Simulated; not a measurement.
Li2S (antifluorite) under strain

Li2S (antifluorite), relaxed with r2SCAN. The symmetry is Fm-3m (No. 225, cubic); a = 5.691 Å in the conventional setting, 15.36 Å³ an atom. S is surrounded by 8 Li at 2.46 Å; Li is surrounded by 4 S at 2.46 Å.

The axes x, y and z are those of this cell:
```yaml
crystal:
  lattice:
    - [0.00000, 2.84529, 2.84529]
    - [2.84529, 0.00000, 2.84529]
    - [2.84529, 2.84529, 0.00000]
  atoms:
    - { symbol: S, position: [0.00000, 0.00000, 0.00000] }
    - { symbol: Li, position: [0.25000, 0.25000, 0.25000] }
    - { symbol: Li, position: [0.75000, 0.75000, 0.75000] }
```

Unstrained: PBE gives an indirect gap of 3.389 eV, from Γ to X; the least direct gap is 4.286 eV at Γ. r2SCAN gives an indirect gap of 3.874 eV, from Γ to X; the least direct gap is 4.958 eV at Γ. The HSE06 gap is indirect, 4.335 eV (Γ to X), below the direct gap of 5.342 eV at Γ. Meshes: PBE 8×8×8, r2SCAN 8×8×8, HSE06 6×6×6. Strains are changes of length per length. After each strain the atoms were relaxed again with r2SCAN within the symmetry that the strain leaves, so tilts or polar shifts that break it weren't tested; points keep the names that they have in the unstrained zone. Spin-unpolarised throughout; all numbers are computed.

Changes of the least gap in eV (an overlap counts as a negative gap):
```tsv
strain	volume change (%)	space group	PBE	r2SCAN	HSE06	energy rise, r2SCAN (meV/atom)
isotropic -1.0 % on every length	-3.0	Fm-3m	-0.021	-0.020	-0.019	1.9
isotropic +0.5 % on every length	+1.5	Fm-3m	+0.009	+0.008	+0.008	0.4
epitaxial -2.0 % in the plane normal to [111], free normal strain +0.83 %	-3.2	R-3m	-0.065	-0.066	-0.063	4.1
uniaxial +4.0 % along [111]	+4.0	R-3m	-0.023	-0.027	-0.025	6.3
uniaxial +4.0 % along z	+4.0	I4/mmm	-0.075	-0.079	-0.079	6.5
```

Isotropic -1.0 % on every length. HSE06: the gap goes from 4.335 to 4.316 eV (-0.019 eV). Stress change with r2SCAN, compression positive: xx +1.35, yy +1.35, zz +1.35 GPa. For HSE06, dE_g/d ln V = 0.6 eV over this step.

Isotropic +0.5 % on every length. HSE06: the gap goes from 4.335 to 4.343 eV (+0.008 eV). Stress change with r2SCAN, compression positive: xx -0.62, yy -0.62, zz -0.62 GPa. For HSE06, dE_g/d ln V = 0.6 eV over this step.

Epitaxial -2.0 % in the plane normal to [111], free normal strain +0.83 %. HSE06: the gap goes from 4.335 to 4.272 eV (-0.063 eV); with r2SCAN the top three valence levels at Γ, degenerate before, become 2+1 from the top over 122 meV. Stress change with r2SCAN, compression positive: xx +1.47, yy +1.47, zz +1.47, xy -0.73, xz -0.73, yz -0.73 GPa.

Uniaxial +4.0 % along [111], other directions held. HSE06: the gap goes from 4.335 to 4.310 eV (-0.025 eV); with r2SCAN the top three valence levels at Γ, degenerate before, become 2+1 from the top over 129 meV. Stress change with r2SCAN, compression positive: xx -1.47, yy -1.47, zz -1.47, xy -0.83, xz -0.83, yz -0.83 GPa.

Uniaxial +4.0 % along z, other directions held. HSE06: the gap goes from 4.335 to 4.256 eV (-0.079 eV); with r2SCAN the top three valence levels at Γ, degenerate before, become 2+1 from the top over 137 meV. Stress change with r2SCAN, compression positive: xx -0.65, yy -0.65, zz -3.34 GPa.

The meshes of the hybrids are coarse, so their gaps aren't converged to the digits shown.

The splittings at Γ are without spin-orbit coupling, which regroups them where it is of like size or larger.

Wall time of the runs with 3 atoms in the input: PBE single point (6 runs), 0.79 to 1.8 s each; r2SCAN single point (6 runs), 1.8 to 3.4 s each; HSE06 single point (6 runs), 42 to 55 s each. They ran on 2 threads (processor not recorded). Each time covers all that its run computed. The program was a development build.
